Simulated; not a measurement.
Method: DFT PBE, scalar-relativistic, plane waves, PAW. All cells share a 420 eV cutoff and Γ-centred k meshes spaced at most about 0.3 Å⁻¹ (about 0.25 or finer for metals, 2π included). No spin polarisation.

Each guess is relaxed in cell and atoms at zero pressure, on a coarse mesh first where it starts far from rest and then on a converged one. The steps can't lower the symmetry of the start, but it can rise. Energies are static (0 K, no zero-point motion).

Two unrelaxed guesses for Y4I:

A.

```cif
data_structure
_symmetry_space_group_name_H-M 'Pm-3m'
_symmetry_Int_Tables_number 221
_cell_length_a 5.3182
_cell_length_b 5.3182
_cell_length_c 5.3182
_cell_angle_alpha 90.000
_cell_angle_beta 90.000
_cell_angle_gamma 90.000
_cell_volume 150.42
loop_
_atom_site_label
_atom_site_type_symbol
_atom_site_symmetry_multiplicity
_atom_site_Wyckoff_symbol
_atom_site_fract_x
_atom_site_fract_y
_atom_site_fract_z
_atom_site_occupancy
Y1 Y 3 c 0.00000 0.50000 0.50000 1
Y2 Y 1 a 0.00000 0.00000 0.00000 1
I1 I 1 b 0.50000 0.50000 0.50000 1
```

B.

```cif
data_structure
_symmetry_space_group_name_H-M 'P4/mmm'
_symmetry_Int_Tables_number 123
_cell_length_a 4.1708
_cell_length_b 4.1708
_cell_length_c 9.0771
_cell_angle_alpha 90.000
_cell_angle_beta 90.000
_cell_angle_gamma 90.000
_cell_volume 157.90
loop_
_atom_site_label
_atom_site_type_symbol
_atom_site_symmetry_multiplicity
_atom_site_Wyckoff_symbol
_atom_site_fract_x
_atom_site_fract_y
_atom_site_fract_z
_atom_site_occupancy
Y1 Y 4 i 0.00000 0.50000 0.23272 1
I1 I 1 d 0.50000 0.50000 0.50000 1
```

Question: Do they relax into the same structure? If not, which is lower?

Answer: No. A ends lower, by 199 meV/atom. A: Pm-3m at 30.1 Å³/atom → Pm-3m at 36.3 Å³/atom; B: P4/mmm at 31.6 Å³/atom → P4/mmm at 34.3 Å³/atom. Counting Y atoms around I (those within 1.25 times the shortest such distance or 1.15 times the sum of covalent radii, 1.27 where that leaves under three), the end of A has I 6 and the end of B has I 8. End of A. Conventional cell: a = 5.664 Å. Y on a site of symmetry 4/mmm has 2 I at 2.83 Å and 12 Y at 4.01 Å; Y on a site of symmetry m-3m is surrounded by 12 Y at 4.01 Å; I is surrounded by 6 Y at 2.83 Å. End of B. Conventional cell: a = 4.831 Å, c = 7.346 Å. Y has 2 I at 3.11 Å, 5 Y at 3.42 Å and 1 Y at 3.93 Å; around I lie 8 Y at 3.11 Å.

Ends held by symmetry can be saddle points. Neither end is the lowest form computed: that has space group Cmmm (No. 65) and lies 235 meV/atom below the better end. Even the lowest of the cells shown lies +0.11 eV/atom against the elements. These runs have no spin–orbit coupling, which can matter for I. A magnetic state wasn't ruled out in cells without spin, among them Pm-3m, P4/mmm. Some types were kept out of the candidates beforehand, so the set may lack a known form.
